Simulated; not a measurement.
# Calculated with an electronic-structure code: ThSb, settings compared

The input file (plane waves):

```yaml
crystal:
  lattice:
    - [0.0, 3.098239, 3.098239]
    - [3.098239, 0.0, 3.098239]
    - [3.098239, 3.098239, 0.0]
  atoms:
    - { symbol: Th, position: [0.0, 0.0, 0.0] }
    - { symbol: Sb, position: [0.5, 0.5, 0.5] }
  symmetry: { tolerance: 0.0003 }
kpoints:
  mp_grid: { grid: [5, 5, 5], shift: [0, 0, 0] }
magnetization:
  spin_polarized: false
scf:
  occupations: { method: fermi_dirac, width: 0.0108 }
hamiltonian:
  pseudopotentials: { kind: paw }
  xc: r2scan
basis:
  ecutwfc: 500
output:
  forces: true
  stress: true
  eigenvalues: true
  write_density: true
  write_potential: true
  elf: true
  volumetric_format: npy
```

Run with:

```bash
dft run input.yaml --threads 1 --pin off --max-ram 2560MiB --backend cpu --events-out ev --progress --plain --runs-dir out
```

Origin of the cell: a known structure type with other elements, at an estimated volume, so it need not be a known compound.

Output of this run (shortened):

```
SCF iter   1: F=—  HF=-19745.724375 eV  Δρ=7.77e-3  dr2=6.75e-2  dr2_τ=9.07e-3
SCF iter   2: F=—  HF=-19745.765303 eV  Δρ=2.58e-3  dr2=5.16e-3  dr2_τ=1.55e-3  defer=3
SCF iter   3: F=—  HF=-19745.764669 eV  Δρ=1.40e-3  dr2=5.93e-4  dr2_τ=2.55e-5  defer=3
SCF iter   4: F=—  HF=-19745.765489 eV  Δρ=2.12e-4  dr2=5.72e-5  dr2_τ=1.60e-6  defer=3
SCF iter   5: F=—  HF=-19745.765479 eV  Δρ=7.20e-5  dr2=3.22e-6  dr2_τ=6.32e-8  defer=3
SCF iter   6: F=—  HF=-19745.765479 eV  Δρ=5.33e-5  dr2=1.51e-6  dr2_τ=5.00e-8  defer=3
SCF iter   7: F=—  HF=-19745.765479 eV  Δρ=1.58e-5  dr2=1.34e-7  dr2_τ=1.24e-9  defer=3
SCF iter   8: F=-19745.765479 eV  HF=-19745.765479 eV  Δρ=2.46e-6  dr2=3.08e-9  dr2_τ=4.72e-11
SCF 1 converged in 8 iterations: F = -19745.765479 eV  dr2 = 3.08e-9
SCF converged after 8 iterations
Free energy (F): -19745.765479 eV
Harris-Foulkes:  -19745.765479 eV  (|F-HF|=1.93e-10)
Internal energy: -19745.763756 eV  (E = F + TS)
E sigma→0 (E₀):  -19745.764618 eV
Entropy (-TS):   -0.001723 eV (-0.862 meV/atom)
Fermi energy:    14.178480 eV
--- Per-component energies (eV) ---
  E_band       = -151.026412
  E_kinetic    = 435.330162
  E_local      = -1930.076520  (includes V_loc(G=0)·N_el)
  E_nonlocal   = 521.433551
  E_hartree    = 829.392075
  E_xc         = -501.813280
  E_vxc        = -300.131562  (∫ρ·V_xc dr)
  E_paw        = -16679.101551  (= ΣΔE_a)
  E_vpaw       = -553.004908  (= ΣTr[D̂ρ^β])
  E_aug_tail   = -0.000001  (compensation charges beyond the density's cutoff)
  E_vtau       = 16.638151  (kinetic-family band-sum trace: ∫τ·v_τ [+ j·A + Jᵃ·Aᵃ] dr)
  E_ewald      = -2421.582028
  E_core_change = 0.653836  (= ΣΔE_core)
  E_smearing   = -0.001723  (= −TS)
  Σ components = -19745.765479   (vs F -19745.765479, Δ=0.00e0)
--- Forces (eV/Å), atoms counted from 1 ---
  atom   1  Th    -0.000000     0.000000     0.000000
  atom   2  Sb     0.000000     0.000000    -0.000000
  max |Σ_I F_I| component: 0.0 eV/Å
--- Stress (GPa, compression-positive) ---
        8.299024      -0.000000       0.000000
        0.000000       8.299024      -0.000000
       -0.000000       0.000000       8.299024
  P = ⅓ Tr σ = 8.2990 GPa (82.990 kbar)
```

The same input was run again with these changes:

1. `kpoints.mp_grid.grid` [5, 5, 5] → [3, 3, 3]
2. `scf.eigensolver.kind` default → davidson; `basis.precision` default → f64
3. `kpoints.mp_grid.shift` [0, 0, 0] → [0.5, 0.5, 0.5]
4. `scf.algorithm` default → density_mixing

```json
{"run": "base", "end": "converged", "SCF iterations": "8", "P (GPa)": "8.30", "max force component (eV/Å)": "0.000", "moment (μB)": "–", "ΔE(σ→0) (meV/atom)": "0"}
{"run": "1", "end": "converged", "SCF iterations": "7", "P (GPa)": "9.13", "max force component (eV/Å)": "0.000", "moment (μB)": "–", "ΔE(σ→0) (meV/atom)": "82.73"}
{"run": "2", "end": "converged", "SCF iterations": "7", "P (GPa)": "8.30", "max force component (eV/Å)": "0.000", "moment (μB)": "–", "ΔE(σ→0) (meV/atom)": "0.00"}
{"run": "3", "end": "converged", "SCF iterations": "7", "P (GPa)": "8.63", "max force component (eV/Å)": "0.000", "moment (μB)": "–", "ΔE(σ→0) (meV/atom)": "13.21"}
{"run": "4", "end": "converged", "SCF iterations": "8", "P (GPa)": "8.30", "max force component (eV/Å)": "0.000", "moment (μB)": "–", "ΔE(σ→0) (meV/atom)": "0.00"}
```

Energies are compared only where functional, datasets, charge and starting cell are the same.

Not properties of the system: run 1 (too coarse or loose: `kpoints.mp_grid.grid` = [3, 3, 3]).

Caveats of the base run: no moments, though an odd count or open d shells may carry them; no spin-orbit coupling, though heavy elements are present; the k mesh is coarse if the cell is a metal.

Run 3: the k mesh keeps only part of the crystal's symmetry.

The base run ran for 3.7 s on 1 thread of Arm Neoverse V1, with other jobs on the host, peak memory 0.44 GiB, from the program's own first density.
